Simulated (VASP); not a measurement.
**SrHfO3 in VASP: one cell, several levels of theory**

One table from this session's results is given with a row withheld; the runs are named, their logs left out.

Code: VASP 6.6.1. PAW datasets, plane waves. The structure was generated, not taken from experiment, and needn't be the ground state; spin polarisation is off.

## The structure to begin with

The cell comes from an earlier relaxation with r2SCAN in another program.

Space group Pm-3m (No. 221), cubic; a = 4.118 Å in the conventional setting, 13.97 Å³ an atom. Near Sr stand 12 O at 2.91 Å; near Hf stand 6 O at 2.06 Å; near O stand 2 Hf at 2.06 Å and 4 Sr at 2.91 Å.

The structure in full:

Space group Pm-3m (No. 221). a = 4.118 Å, b = 4.118 Å, c = 4.118 Å, α = 90.00°, β = 90.00°, γ = 90.00°
```json
{"atom": "Sr", "site": "1a", "symmetry": "m-3m", "x": "0.0000", "y": "0.0000", "z": "0.0000"}
{"atom": "Hf", "site": "1b", "symmetry": "m-3m", "x": "0.5000", "y": "0.5000", "z": "0.5000"}
{"atom": "O", "site": "3c", "symmetry": "4/mm.m", "x": "0.5000", "y": "0.5000", "z": "0.0000"}
```

The first run:

Input file INCAR:

```
ENCUT = 520.000000
SIGMA = 0.020000
EDIFF = 1.00e-07
GGA = PE
PREC = Accurate
IBRION = -1
ISIF = 2
ISMEAR = -1
NBANDS = 27
NELM = 120
NSW = 0
LASPH = .TRUE.
LCHARG = .TRUE.
LELF = .TRUE.
LWAVE = .FALSE.
LREAL = .FALSE.
```

Input file KPOINTS:

```
KPOINTS created by Atomic Simulation Environment
0
Gamma
6 6 6
0 0 0
```

Input file KPOINTS_OPT:

```
special points
4
Reciprocal
0.0000000000 0.0000000000 0.0000000000 1
0.0000000000 0.5000000000 0.0000000000 1
0.5000000000 0.5000000000 0.0000000000 1
0.5000000000 0.5000000000 0.5000000000 1
```

Input file POSCAR:

```
Sr Hf O
 1.0000000000000000
     4.1180616827296888    0.0000000000000000    0.0000000000000000
     0.0000000000000000    4.1180616827296888    0.0000000000000000
     0.0000000000000000    0.0000000000000000    4.1180616827296888
 Sr  Hf  O
   1   1   3
Cartesian
 -0.0000000000000000  0.0000000000000000  0.0000000000000000
  2.0590308413648448  2.0590308413648448  2.0590308413648448
  2.0590308413648448  2.0590308413648448 -0.0000000000000000
  2.0590308413648448 -0.0000000000000000  2.0590308413648448
  0.0000000000000000  2.0590308413648448  2.0590308413648448
```

Potentials: the recommended PBE PAW datasets, 38 valence electrons in the neutral cell.

Run with:

```bash
mpirun -np 1 vasp_std
```

Among the steps run: PBE at this geometry; r2SCAN at this geometry; LDA; PBEsol at this geometry; Single point with PBE+SOC.

One of the session's tables, all rows but one given; the rest of the session is left out.

| level | gap (eV) | unnamed code: gap (eV) |
| --- | --- | --- |
| PBE | 3.77 | 3.82 |
| r2SCAN | 4.32 | 4.37 |
| LDA | 3.58 | 3.64 |
| PBEsol | ? | ? |
| PBE+SOC | 3.66 | 3.73 |

**Question.** Estimate the row for PBEsol.

The run gave: gap (eV): 3.66; the unnamed code: gap (eV): 3.71.

In words: The gap runs from 3.58 eV (LDA) to 4.32 eV (r2SCAN). Spin-orbit coupling changes the PBE gap by -0.11 eV. Leaving spin-orbit runs aside: The pressure is highest with PBE (2.5 GPa) and lowest with LDA (-7.1 GPa), which orders the cells that they would relax to. The two programs agree on the gap within 0.08 eV, far less than the spread between functionals. The two codes have different PAW datasets and cutoffs. VASP's cell holds 38 valence electrons and the unnamed code's 54. LDA means the Perdew–Zunger form in VASP and the Perdew–Wang form in the unnamed code.

Timing: 5 timed runs behind this (inputs of 5 atoms) needed 29 s to 3 min of wall time each (median 36 s), on one MPI rank of Intel Xeon Platinum 8488C. For example: LDA single point, 29 s; PBEsol single point, 31 s; PBE single point, 36 s; r2SCAN single point, 88 s. Launch command of the longest: `mpirun -np 1 vasp_ncl`. Each time covers all that its run computed. The hosts were shared with other jobs, which can slow a run.
